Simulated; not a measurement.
## Two states of CrCuTeSe

```
CELL_PARAMETERS angstrom
3.81348 -0.09373 -0.06811
-1.98791 3.50892 -0.02478
-2.05384 1.08114 6.56663
ATOMIC_POSITIONS crystal
Te 0.90078 0.99130 0.99824
Se 0.14665 0.79585 0.41709
Cr 0.68880 0.20969 0.21419
Cu 0.22837 0.71378 0.76033
```

Level: PBE, with U_eff = 3.52 eV on Cr d, U_eff = 6.0 eV on Cu d (all-electron-ortho-atomic projectors); 420 eV; 6×5×3 (shifted by 0.5, 0, 0 steps) mesh; fermi-dirac occupations (width 0.1 eV); the program, fixed geometry.

State A: Cr3 up (collinear spin). State B: no moments (no spin polarisation).

Which state is lower, and how do they differ?

State A is lower by 600.7 meV an atom at zero smearing; in free energy at this smearing B lies +600.0 meV an atom from A.

| state | free energy (meV/atom) | largest moment in a small sphere (μB) | net moment (μB/cell) | gap on mesh (eV) | pressure (GPa) | largest force (eV/Å) |
| --- | --- | --- | --- | --- | --- | --- |
| A | 0.0 | 3.44 | 3.36 | metal | 12.4 | 3.51 |
| B | 600.0 | 0.00 | 0.00 | metal | 6.0 | 2.78 |

Origin: a cell with a point defect, so it need not be a known compound. Caveats: the k mesh is coarse if the cell is a metal; atoms or cell far from equilibrium; odd electron count without spin polarisation, so a magnetic state may lie lower.

Run times: of two timed runs behind this (inputs of 4 atoms), the shorter took 97 s of wall time and the longer 2.1 min, on one thread (processor not recorded). The program was a development build.
